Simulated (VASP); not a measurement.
Input of a VASP 6.6.1 run:

INCAR

```
SYSTEM = SnPbS3
ALGO = Normal
EDIFF = 1E-6
ENCUT = 520
GGA = PE
ISIF = 2
ISMEAR = 0
LASPH = .True.
LCHARG = .True.
LELF = .True.
LREAL = .False.
LVHAR = .True.
LWAVE = .False.
NBANDS = 31
NELM = 100
PREC = Accurate
SIGMA = 0.05
```

File KPOINTS:

```
k-points
0
Gamma
  4 4 4
  0 0 0
```

POSCAR

```
SnPbS3
1.0
    5.1473317379      0.0000000000      0.0000000000
    0.0000000000      5.1473317379      0.0000000000
    0.0000000000      0.0000000000      5.1473317379
Pb Sn S
1 1 3
Direct
    0.0000000000      0.0000000000      0.0000000000
    0.5000000000      0.5000000000      0.5000000000
    0.5000000000      0.5000000000      0.0000000000
    0.5000000000      0.0000000000      0.5000000000
    0.0000000000      0.5000000000      0.5000000000
```

Potentials or basis: VASP PAW PBE potentials, release 64 (Pb_d, Sn_d, S).

Launch:

```console
$ cat potpaw_PBE.64/Pb_d/POTCAR potpaw_PBE.64/Sn_d/POTCAR potpaw_PBE.64/S/POTCAR > POTCAR
$ mpirun -np 1 vasp_std > vasp.out
```

(1) Predict the pressure.

(2) What does it give for the band gap on the k mesh?

## Answers

(1) -3.6 GPa.

(2) none (metal or under the smearing width).

Time and hardware: the PBE single point behind this (5 atoms in its input) took 80 s on one MPI rank of AMD EPYC 7R43 (Zen 3). The host was shared with other jobs.
